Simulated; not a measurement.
input.yaml

```yaml
crystal:
  lattice:
    - [0.0, 3.7851577725, 3.7851577725]
    - [3.7851577725, 0.0, 3.7851577725]
    - [3.7851577725, 3.7851577725, 0.0]
  atoms:
    - { symbol: Na, position: [0.125, 0.125, 0.125] }
    - { symbol: Na, position: [0.875, 0.875, 0.875] }
hamiltonian:
  xc: pbe
  pseudopotentials:
    kind: paw_fr
    paw:
      Na: "pseudopotentials/Na.paw"
basis:
  ecutwfc: 420
  fft_grid_basis: typed
kpoints:
  mp_grid: { grid: [7, 7, 7], shift: [0, 0, 0] }
magnetization:
  noncollinear: true
  spin_orbit: true
scf:
  occupations: { method: fermi_dirac, width: 0.1 }
```

and its output:

```
Engine: dft, x86_64-unknown-linux-gnu
Pseudopotentials: kind: paw_fr
Pseudopotential: Na, paw_fr, valence charge 9, recommended cutoff 420 eV (normal) 
Functional definition: PBE
  parameter kappa = 0.804
  parameter beta = 0.06672455060314922
  exchange = pbe_x(kappa = kappa, mu = beta*pi^2/3)
  correlation = pbe_c(beta = beta)
non-collinear run that drives no moment, with spin-orbit: no starting moment large enough to seed its density (crystal.atoms[].spin), no starting occupations that ask for one, no magnetisation constraint and no magnetic field, so the semilocal B_xc is pinned to zero
Crystal: 2 atoms, lattice volume = 108.463 Å³
Basis set: ecut = 420 eV, 2109 PW (Γ)
Bands: 26, of which v1, the nominal top of the filled ones, is band 18 counted from 1 (17 counted from 0)
Symmetry: 48 space group operations + 48 with time reversal
Magnetic group: BNS 227.129 (UNI 1631), of the structure as read, at distance tolerance 4.8e-5 Å
k-points: 20 of 343
Projection manifold: j_resolved (fully-relativistic pseudo-atomic orbitals)
Non-local potential: Na, projectors of the file, l = 0: 3, l = 1: 4, l = 2: 2
PAW form: soft (Blöchl's): semilocal exchange-correlation on the pseudo side does not see the compensation charge
PAW one-centre angular grid: Na, 110 points (default); XC on 185 of its mesh's 2595 points in the sphere
Initial density: superposition of atomic densities (chi_scale 0.1, normalization cell)
Initial wavefunctions: pseudopotential atomic-orbital guess
Functional: x = pbe(κ = 0.804, μ = 0.2195149727645171), c = pbe(β = 0.06672455060314922)
SCF iter   1: F=—  HF=-2972.227686 eV  |F-HF|=—  |Δ(HF+E_count)|=         —  Δρ=2.60e-3  dr2=1.62e-2  dr2_m=0.00e0 (ungated)  ethr=3.10e-3  |M|=0.00e0 ∫|m|=0.00e0 μB  |m|>n=0.0e0 m-floor=0.0e0 τ_xc=0.0e0  β_m=0.30  ⟨swp⟩=10.0  Hψ=1634  notcnv=0  defer=2
spin=Noncollinear: Kerker preconditioning applied to the charge; magnetization (m_x, m_y, m_z) channels mix plain (no charge-response kernel on spin).
SCF iter   2: F=—  HF=-2972.225329 eV  |F-HF|=—  |Δ(HF+E_count)|=   2.36e-3  Δρ=1.94e-3  dr2=1.14e-2  dr2_m=0.00e0 (ungated)  ethr=9.01e-5  |M|=0.00e0 ∫|m|=0.00e0 μB  |m|>n=0.0e0 m-floor=0.0e0 τ_xc=0.0e0  β_m=0.62  ⟨swp⟩=1.1  Hψ=341  notcnv=0  defer=2
SCF iter   3: F=—  HF=-2972.221929 eV  |F-HF|=—  |Δ(HF+E_count)|=   3.40e-3  Δρ=5.79e-4  dr2=1.39e-3  dr2_m=0.00e0 (ungated)  ethr=6.33e-5  |M|=0.00e0 ∫|m|=0.00e0 μB  |m|>n=0.0e0 m-floor=0.0e0 τ_xc=0.0e0  β_m=0.70  ⟨swp⟩=2.0  Hψ=285  notcnv=0  defer=2
SCF iter   4: F=—  HF=-2972.221544 eV  |F-HF|=—  |Δ(HF+E_count)|=   3.86e-4  Δρ=2.07e-4  dr2=1.05e-4  dr2_m=0.00e0 (ungated)  ethr=7.73e-6  |M|=0.00e0 ∫|m|=0.00e0 μB  |m|>n=0.0e0 m-floor=0.0e0 τ_xc=0.0e0  β_m=0.85  ⟨swp⟩=2.1  Hψ=296  notcnv=0  defer=2
SCF iter   5: F=—  HF=-2972.221593 eV  |F-HF|=—  |Δ(HF+E_count)|=   4.90e-5  Δρ=6.25e-5  dr2=5.40e-6  dr2_m=0.00e0 (ungated)  ethr=5.86e-7  |M|=0.00e0 ∫|m|=0.00e0 μB  |m|>n=0.0e0 m-floor=0.0e0 τ_xc=0.0e0  β_m=0.93  ⟨swp⟩=1.9  Hψ=272  notcnv=0  defer=2
SCF iter   6: F=—  HF=-2972.221589 eV  |F-HF|=—  |Δ(HF+E_count)|=   3.83e-6  Δρ=1.10e-5  dr2=1.81e-7  dr2_m=0.00e0 (ungated)  ethr=3.00e-8  |M|=0.00e0 ∫|m|=0.00e0 μB  |m|>n=0.0e0 m-floor=0.0e0 τ_xc=0.0e0  β_m=0.96  ⟨swp⟩=2.0  Hψ=280  notcnv=0  defer=2
SCF iter   7: F=-2972.221589 eV  HF=-2972.221589 eV  |F-HF|=2.04e-8  |Δ(HF+E_count)|=   3.69e-7  Δρ=2.33e-6  dr2=6.48e-9  dr2_m=0.00e0 (ungated)  ethr=5.56e-10  |M|=0.00e0 ∫|m|=0.00e0 μB  |m|>n=0.0e0 m-floor=0.0e0 τ_xc=0.0e0  ⟨swp⟩=2.0  Hψ=523  notcnv=0
SCF 1 converged in 7 iterations: F = -2972.221589 eV  dr2 = 6.48e-9
SCF converged after 7 iterations
Magnetization: |M| = 0.0000 μB,  M = (+0.0000, +0.0000, +0.0000) μB
Absolute magnetization: 0.0000 μB (∫|m|)
  site 0: m = (+0.0000, +0.0000, +0.0000) μB, |m| = 0.0000 μB  (R = 1.35 Å)
  site 1: m = (+0.0000, +0.0000, +0.0000) μB, |m| = 0.0000 μB  (R = 1.35 Å)
Free energy (F): -2972.221589 eV
Harris-Foulkes:  -2972.221589 eV  (|F-HF|=2.04e-8)
Internal energy: -2972.185234 eV  (E = F + TS)
E sigma→0 (E₀):  -2972.203412 eV
Entropy (-TS):   -0.036355 eV (-18.178 meV/atom)
Fermi energy:    0.374212 eV
--- Per-component energies (eV) ---
  E_band       = -514.339525
  E_kinetic    = 239.732452
  E_local      = -3212.893351  (includes V_loc(G=0)·N_el)
  E_nonlocal   = 230.193377
  E_hartree    = 1203.106205
  E_xc         = -75.947224
  E_vxc        = -97.557461  (∫ρ·V_xc dr)
  E_paw        = -526.423570  (= ΣΔE_a)
  E_vpaw       = -80.026494  (= ΣTr[D̂ρ^β])
  E_aug_tail   = -0.000064  (compensation charges beyond the density's cutoff)
  E_ewald      = -829.953060
  E_smearing   = -0.036355  (= −TS)
  E_closure    = -0.000000  (closes the sum)
  Σ components = -2972.221589   (vs F -2972.221589, Δ=0.00e0)
```

Launched by

```sh
dft run input.yaml --threads 1 --pin off --max-ram 3584MiB --backend cpu --events-out ev --progress --plain --runs-dir out
```

On 1 thread of Intel(R) Xeon(R) Platinum 8259CL CPU @ 2.50GHz (Skylake/Cascade Lake) (shared host) this took about 6.4 s of wall time and 6 s of CPU time.
